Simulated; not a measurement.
# Could Ga2SbP exist in this structure?

Plane-wave DFT with scalar-relativistic PAW potentials. The crystal relaxes under PBE to P3m1 with a = 4.131 Å, c = 6.836 Å, 25.26 Å³/atom. No spin polarisation. The structure is a made-up candidate, not known to be the stable one.

```cif
data_structure
_symmetry_space_group_name_H-M 'P3m1'
_symmetry_Int_Tables_number 156
_cell_length_a 4.1312
_cell_length_b 4.1312
_cell_length_c 6.8359
_cell_angle_alpha 90.000
_cell_angle_beta 90.000
_cell_angle_gamma 120.000
_cell_volume 101.04
loop_
_atom_site_label
_atom_site_type_symbol
_atom_site_symmetry_multiplicity
_atom_site_Wyckoff_symbol
_atom_site_fract_x
_atom_site_fract_y
_atom_site_fract_z
_atom_site_occupancy
Ga1 Ga 1 a 0.00000 0.00000 0.52366 1
Ga2 Ga 1 c 0.66667 0.33333 0.97850 1
Sb1 Sb 1 c 0.66667 0.33333 0.37190 1
P1 P 1 a 0.00000 0.00000 0.87394 1
```

Task: Test it against the elements, against displacements at the zone centre and against strain.

Result:
- Energy over the elements: -0.203 eV/atom (PBE, standard states in the same functional, gases uncorrected)
- Optical modes at Γ: all 9 real, 53 to 325 cm⁻¹ (PBE, no gap at this level, so no LO-TO term)
- Least eigenvalue of the elastic tensor: 29 GPa (PBE, smearing 0.15 eV on a cell relaxed with it; where the run has no gap this value hangs on mesh and smearing)

It passes all three tests. So it is a local minimum against everything tried and bound against the elements. Modes at other wave vectors, other structures and decomposition into other compounds weren't tested here.

Spin-orbit coupling is left out, which matters for the bands of heavy elements.

Timing: 6 timed runs behind this took 5.6 s to 7.9 min of wall time each (median 40 s), on 1 to 2 threads of Intel Xeon 6975P-C (Granite Rapids) or virtual AMD Turin (Zen 5), where recorded. Among them: PBE cell relaxation (4 atoms), 53 s on 2 threads; PBE phonon run, 4.9 min on 2 threads; PBE elastic-constant run (4 atoms), 7.9 min on 2 threads. This isn't a like-for-like benchmark. Some hosts were shared with other jobs. The program was a development build.
